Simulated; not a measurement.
## zincblende-structured ZrAs

Computed with an electronic-structure code (plane waves, PAW, 500 eV cutoff): r²SCAN, scalar-relativistic, no spin polarisation, 10×10×10 k-mesh, Gaussian smearing of 0.05 eV; PAW files: the program's generated set soft_2.

```
CELL_PARAMETERS angstrom
0.00000 3.01868 3.01868
3.01868 0.00000 3.01868
3.01868 3.01868 0.00000
ATOMIC_POSITIONS crystal
Zr 0.00000 0.00000 0.00000
As 0.25000 0.25000 0.25000
```

This is a trial structure; measured cells of the compound in the Crystallography Open Database are in space group P63/mmc.

The cell above was scaled in volume, its shape and atoms being fixed by the lattice's symmetry. Energies are counted from the cell above.

The cell is relaxed to zero pressure at this level.

```
V (Å³/atom)  ΔE (meV/atom)  P (GPa)
      26.41              ?        ?
      26.96            2.9      1.7
      27.51            0.0      0.0
      28.06            2.7     -1.5
      28.61           10.3     -2.9
      29.43           30.2     -4.8
```

(1) Fill in the withheld row.

(2) What do the points give for the equilibrium volume, the bulk modulus and its pressure derivative (third-order Birch–Murnaghan)?

Answers:

(1) ΔE (meV/atom): 11.8, P (GPa): 3.6.

(2) V0 = 27.51 Å³/atom, B0 = 80 GPa, B0′ = 4.0.

B0·V0 = 80.4 GPa × 27.51 Å³ = 13.81 eV/atom sets the scale: near the minimum ΔE ≈ ½ B0 V0 x², with x = V/V0 − 1, and a pressure of 0.8 GPa squeezes the volume by about 1 %. At the ends of the curve: x = −4.0 % predicts 11.0 meV/atom and the run gives 11.8; x = +7.0 % predicts 33.8 meV/atom and the run gives 30.2. The lopsidedness is anharmonic: atoms resist being pushed together more than being pulled apart.

The cell is a metal with an odd number of electrons, and spin polarisation wasn't tried.

Cost: 6 of the runs behind this (r2SCAN single point; inputs of 2 atoms) needed 5.8 to 33 s of wall time each (median 6.8 s), on 2 threads of Arm Neoverse V2. Launch command: `dft run input.yaml --threads 2 --pin off --max-ram 2662MiB --backend cpu --events-out ev --progress --plain --runs-dir out`. The hosts were shared with other jobs. The program was a development build.
